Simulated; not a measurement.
Theory: DFT PBE, scalar-relativistic, plane waves, PAW. Cutoff 420 eV, Γ-centred meshes of about 0.25 Å⁻¹ or finer for metals and 0.3 Å⁻¹ for insulators (2π included), Gaussian smearing. No spin polarisation.

Relaxed structures of Zn3In4O, with energies over the first row. Coordination counts In or Zn atoms around O (for each partner element, those within 1.25 times its shortest distance or 1.15 times the sum of covalent radii, where it is the nearest in units of that sum or under 1.3; the shortest distance is added where it exceeds 1.18 times the sum of covalent radii).

```
#   form                                   sites  V (Å³/atom)    coordination  ΔE (meV/atom)
1   P3m1  Zn 1b, 1a, 1a; In 1c, 1b, 1a, 1c; O 1a         20.9             O 4              0
2    R3m                  Zn 9b; In 3a, 9b; O 3a         21.2             O 4             47
3  P-3m1              Zn 1b, 2d; In 2d, 2d; O 1a         20.1  O 6 from 2.5 Å             69
4   Cmmm              Zn 2b, 4f; In 4i, 4h; O 2a         21.1             O 6             83
5  I-43m                      Zn 6b; In 8c; O 2a         21.5             O 4             90
```

A further structure, relaxed alike:

```cif
data_structure
_symmetry_space_group_name_H-M 'P 1'
_symmetry_Int_Tables_number 1
_cell_length_a 3.2711
_cell_length_b 3.2711
_cell_length_c 16.7279
_cell_angle_alpha 90.000
_cell_angle_beta 90.000
_cell_angle_gamma 90.000
_cell_volume 178.99
loop_
_atom_site_label
_atom_site_type_symbol
_atom_site_fract_x
_atom_site_fract_y
_atom_site_fract_z
_atom_site_occupancy
Zn1 Zn 0.00000 0.00000 0.50000 1
Zn2 Zn 0.00000 0.00000 0.77053 1
Zn3 Zn 0.00000 0.00000 0.22947 1
In1 In 0.50000 0.00000 0.90787 1
In2 In 0.50000 0.00000 0.36414 1
In3 In 0.00000 0.50000 0.63585 1
In4 In 0.00000 0.50000 0.09213 1
O1 O 0.00000 0.00000 0.00000 1
```

Task: Place it among the others.

Result: It is the highest, 108 meV/atom above row 1, with space group P-4m2 (No. 115) and 22.4 Å³/atom. Counting In or Zn atoms around O, this cell and row 1 both have O 4. Zn on a site of symmetry -4m2 has 4 In at 2.80 Å and 4 Zn at 3.27 Å; Zn on a site of symmetry 2mm has 4 In at 2.78–2.82 Å and 4 Zn at 3.27 Å; In on its first site is surrounded by 2 O at 2.25 Å and 2 Zn at 2.82 Å; O is surrounded by 4 In at 2.25 Å; 1 more site not described.

The k mesh leaves some 4 meV/atom of noise in the energy of each metallic cell. Trial moments fell under 0.15 μB along the way in P3m1, R3m, P-3m1, Cmmm, I-43m and P-4m2; another start might hold them. Row 1 has imaginary phonons (to 34i cm⁻¹ on its k mesh, which matters in a metal), so it may be a saddle point. A kick in its own cell came back all the same. With atoms moved at random, row 3 came back. Row 2, row 4, row 5 and the further cell had no clear such test and can be saddle points.

Wall time of the runs, where recorded: PBE single point (12 runs, 8 atoms), 7.9 to 38 s each on one thread; PBE cell relaxation (6 runs, 8 atoms), 26 s to 5.9 min each on one thread; PBE phonon run, 27 min on 3 threads. They ran on Intel Xeon 6975P-C (Granite Rapids). Launch command of the longest: `dft run input.yaml --threads 3 --pin off --max-ram 7680MiB --backend cpu --events-out ev --progress --plain --runs-dir out`. Each time covers all that its run computed. The hosts were shared with other jobs. The program was a development build.
